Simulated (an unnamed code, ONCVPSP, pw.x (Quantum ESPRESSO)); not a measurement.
**Equation-of-state test of one ONCV potential (Al (Z = 13))**

```json
{
 "Element": "Al",
 "Generator": "ONCVPSP 4.0.1.1 (patched build)",
 "Type": "optimised norm-conserving Vanderbilt (ONCV)",
 "Functional": "LDA (Perdew-Wang 92)",
 "Relativity": "scalar-relativistic",
 "Frozen core": "[Ne]",
 "Valence charge": "3",
 "Reference configuration": "3s2 3p1",
 "Partial waves": "3s: rc 1.90 bohr, ncon 4, nbas 9, qcut 3.9 1/bohr, 2 projectors, debl 2 Ha; 3p: rc 2.20 bohr, ncon 3, nbas 6, qcut 3.6 1/bohr, 1 projector; d scattering state at 0.1 Ha: rc 2.25 bohr, ncon 4, nbas 7, qcut 4.9 1/bohr, 3 projectors, debl 0.3 Ha",
 "Local potential": "polynomial inside 1.90 bohr (lpopt 5, dvloc0 0 Ha)",
 "Core correction": "Teter function, fcfact 4.25, rcfact 1.5"
}
```

Crystal test: fcc Al in pw.x 7.5, no spin, 14³ k-points, Fermi–Dirac smearing 0.01 Ry, cutoffs 50/200 Ry. The reference is all-electron LAPW (unnamed code) with the same functional, mesh and smearing; V0 and B0 come from Birch–Murnaghan fits to the pressures at five volumes. Errors are pseudo minus all-electron; Δ is the rms difference of the E(V) curves that follow from these fits, minima aligned, over ±6 % about the mean V0. Mesh and smearing are coarse, so the numbers serve the comparison and aren't converged zero-temperature values; the lattice is a test structure that the element need not adopt.

| V (Å³/atom) | P all-electron (GPa) | P pseudo (GPa) |
| --- | --- | --- |
| 15.050 | 4.50 | 4.81 |
| 15.446 | 1.97 | 2.23 |
| 15.842 | -0.23 | -0.01 |
| 16.238 | -2.14 | -1.95 |
| 16.634 | -3.79 | -3.63 |

All-electron: a0 = 3.983 Å (V0 = 15.80 Å³/atom), B0 = 82.8 GPa.

Pseudopotential: mean pressure error (GPa): +0.22; a0 (Å): 3.987; a0 error (%): +0.09; B0 error (%): +0.6; Δ (meV/atom): 0.8. The generator flags a localised state at positive energy (d at 31 eV).

Question: At the middle volume, how do free energy and pressure move when the wave cutoff is lowered (ecutrho kept at four times it)?

Answer:

| cutoff (Ry) | shift of F (meV/atom) | shift of P (GPa) |
| --- | --- | --- |
| 22 | +1.8 | -0.03 |
| 30 | +0.8 | +0.00 |
| 40 | +0.4 | -0.01 |

The run at the middle volume (104 k-points, 5 iterations) took about 8.8 s on one core of a shared host (Neoverse-N1, 64 threads, 124 GiB, load 59).
